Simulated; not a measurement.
# CsCrBr3 single point

Input file of the program:

```yaml
crystal:
  lattice:
    - [3.745987, 6.488238, 0.0]
    - [-3.745987, 6.488238, 0.0]
    - [0.0, 0.0, 6.254858]
  atoms:
    - { symbol: Cr, position: [0.0, 0.0, 0.0] }
    - { symbol: Cr, position: [0.0, 0.0, 0.5] }
    - { symbol: Cs, position: [0.3333, 0.3334, 0.75] }
    - { symbol: Cs, position: [0.6666, 0.6667, 0.25] }
    - { symbol: Br, position: [0.16, 0.16, 0.25] }
    - { symbol: Br, position: [0.84, 0.32, 0.75] }
    - { symbol: Br, position: [0.68, 0.16, 0.25] }
    - { symbol: Br, position: [0.84, 0.84, 0.75] }
    - { symbol: Br, position: [0.16, 0.68, 0.25] }
    - { symbol: Br, position: [0.32, 0.84, 0.75] }
  symmetry: { tolerance: 0.0003 }
kpoints:
  mp_grid: { grid: [5, 5, 6], shift: [0, 0, 0] }
  band_path:
    path:
      - [0.0, 0.0, 0.0]
      - [0.49999998, -7.0e-08, 0.0]
      - [0.6666666, 0.33333323, 0.0]
      - [0.0, 0.0, 0.0]
      - [0.0, 0.0, 0.5]
      - [0.49999998, -7.0e-08, 0.5]
      - [0.6666666, 0.33333323, 0.5]
      - [0.0, 0.0, 0.5]
      - [0.49999998, -7.0e-08, 0.5]
      - [0.49999998, -7.0e-08, 0.0]
      - [0.6666666, 0.33333323, 0.5]
    npoints: 6
magnetization:
  spin_polarized: false
scf:
  occupations: { method: fermi_dirac }
  lower_state_search: "off"
  max_iter: 200
hamiltonian:
  pseudopotentials: { kind: paw }
  xc: pbe
basis:
  ecutwfc: 420
  fft_grid_basis: typed
output:
  forces: true
  stress: true
  eigenvalues: true
  bader: true
  populations: true
  elf: true
  write_potential: true
  volumetric_format: npy
  dos:
    e_range: [-12, 8]
    de: 0.05
    projected: { site_lists: { Br: [Br], Cr: [Cr], Cs: [Cs] } }
checkpoint:
  read: saved_state
```

The saved state is an earlier solution for the same cell, perhaps on another mesh. 

Output (shortened):

```
SCF iter   1: F=—  Δρ=2.35e-3  dr2=5.67e-3
SCF iter   2: F=—  Δρ=3.55e-3  dr2=1.63e-2  recentre
SCF iter   3: F=—  Δρ=8.15e-4  dr2=6.82e-4
SCF iter   4: F=—  Δρ=3.76e-5  dr2=1.14e-5
SCF iter   5: F=—  Δρ=2.45e-5  dr2=2.65e-6
SCF iter   6: F=—  Δρ=9.82e-6  dr2=5.62e-7
SCF iter   7: F=—  Δρ=5.81e-6  dr2=1.06e-7
SCF iter   8: F=-34804.5615 eV  Δρ=8.70e-7  dr2=1.92e-9
Free energy (F): -34804.5615 eV
Harris-Foulkes:  -34804.5615 eV  (|F-HF|=1.38e-9)
Internal energy: -34804.0521 eV  (E = F + TS)
E sigma→0 (E₀):  -34804.3068 eV
Entropy (-TS):   -0.5095 eV (-50.947 meV/atom)
Fermi energy:    6.5598 eV
--- Stress (GPa, compression-positive) ---
       -0.5025       0.0000       0.0000
        0.0000      -0.5025       0.0000
        0.0000       0.0000      -2.1020
  P = ⅓ Tr σ = -1.0357 GPa (-10.357 kbar)
--- Löwdin populations: 10 sites ---
  site symbol       q [e]
     0     Cr     13.5819
     1     Cr     13.5819
     2     Cs      8.2923
     3     Cs      8.2923
     4     Br      7.3092
     5     Br      7.3092
     6     Br      7.3092
     7     Br      7.3092
     8     Br      7.3092
     9     Br      7.3092
  spilling = 0.0045 (of n_electrons = 88.0000)
--- Bader charges: 10 sites ---
  site symbol  charge [e]  shift [e]
     0     Cr      1.0554     0.0022
     1     Cr      1.0554     0.0022
     2     Cs      0.8438     0.0000
     3     Cs      0.8438     0.0000
     4     Br     -0.6330     0.0007
     5     Br     -0.6331     0.0007
     6     Br     -0.6331     0.0007
     7     Br     -0.6330     0.0007
     8     Br     -0.6331     0.0007
     9     Br     -0.6331     0.0007
```

Origin: a known structure type with other elements, at an estimated volume, so it need not be a known compound. Caveats: no spin polarisation, so a magnetic state may lie lower.

Time and hardware: the run behind this (10 atoms in its input) took 57 s (wall time) on one thread (processor not recorded). The program was a development build.
